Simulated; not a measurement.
# LaAs (rocksalt): equation of state

One table from this session's results is given with a row withheld; the runs are named, their logs left out.

Computed with an electronic-structure code (DFT PBE, scalar-relativistic, plane waves, PAW, unless a step's input says otherwise).

1 further run of the same task is left out (it didn't finish).

### The system as given

The structure is cubic, space group Fm-3m (No. 225). Conventional cell: a = 6.195 Å, b = 6.195 Å, c = 6.195 Å, α = 90.00°, β = 90.00°, γ = 90.00°. La (site symmetry m-3m) is surrounded by 6 As at 3.10 Å. Around As (site symmetry m-3m) lie 6 La at 3.10 Å.

Coordinates:

```xyz
2
Lattice="0.0000 3.0975 3.0975 3.0975 0.0000 3.0975 3.0975 3.0975 0.0000" Properties=species:S:1:pos:R:3 pbc="T T T"
La    3.0975    3.0975    3.0975
As    0.0000    0.0000    0.0000
```

An earlier run at PBE left this cell at 29.720 Å³/atom and -0.01 GPa (10×10×10 mesh).

Volume factors to run: 0.980, 1.020, 0.960, 1.040, 1.070, 1.100, 0.945.

The first run:

Input file input.yaml:

```yaml
crystal:
  lattice:
    - [0.0, 3.0767413017, 3.0767413017]
    - [3.0767413017, 0.0, 3.0767413017]
    - [3.0767413017, 3.0767413017, 0.0]
  atoms:
    - { symbol: La, position: [0.5, 0.5, 0.5] }
    - { symbol: As, position: [0.0, 0.0, 0.0] }
basis:
  ecutwfc: 420
  ecutrho_ratio: 4
kpoints:
  mp_grid: { grid: [10, 10, 10] }
hamiltonian:
  xc: pbe
scf:
  occupations: { method: gaussian, width: 0.05 }
output:
  forces: true
  stress: true
  eigenvalues: true
```

Command:

```sh
> dft run input.yaml --threads 2 --pin off --max-ram 3072MiB --backend cpu --events-out ev --progress --plain --runs-dir out
```

Steps of the session up to this table: At 0.980 of the relaxed volume; Scaling the volume by 1.020; At 0.960 of the relaxed volume; Scaling the volume by 1.040; Scaling the volume by 1.070; At 1.100 of the relaxed volume; Scaling the volume by 0.945.

One of the session's tables, all rows but one given; the rest of the session is left out.

It belongs to the step «Energy and pressure against volume». 

```
volume (Å³/atom)  energy (meV/atom)  pressure (GPa)
          28.085              19.97            4.10
          28.531              10.31            2.86
          29.125               2.50            1.36
          29.720               0.00           -0.01
          30.314               2.34           -1.24
          30.909                  ?               ?
          31.800              26.44           -3.84
          32.692              51.39           -5.10
```

Estimate the missing values for volume (Å³/atom) = 30.909.

Worked estimate for «energy (meV/atom)». A straight line through the neighbours (30.314, 2.34) and (31.800, 26.44) gives 2.34 + (26.44 − 2.34) × (30.909 − 30.314) / (31.800 − 30.314) = 11.99; a parabola fitted to 4 rows on both sides gives 9.29.

As computed: energy (meV/atom): 9.06; pressure (GPa): -2.36. In «energy (meV/atom)» the line misses by +2.93 and the parabola by +0.23.

Time and hardware: 8 of the runs behind this (PBE single point; inputs of 2 atoms) needed 0.96 to 7.2 s of wall time each (median 1.2 s), on 2 threads of Intel Xeon Platinum 8488C (Sapphire Rapids). The hosts were shared, so the times are rough. The program was a development build.
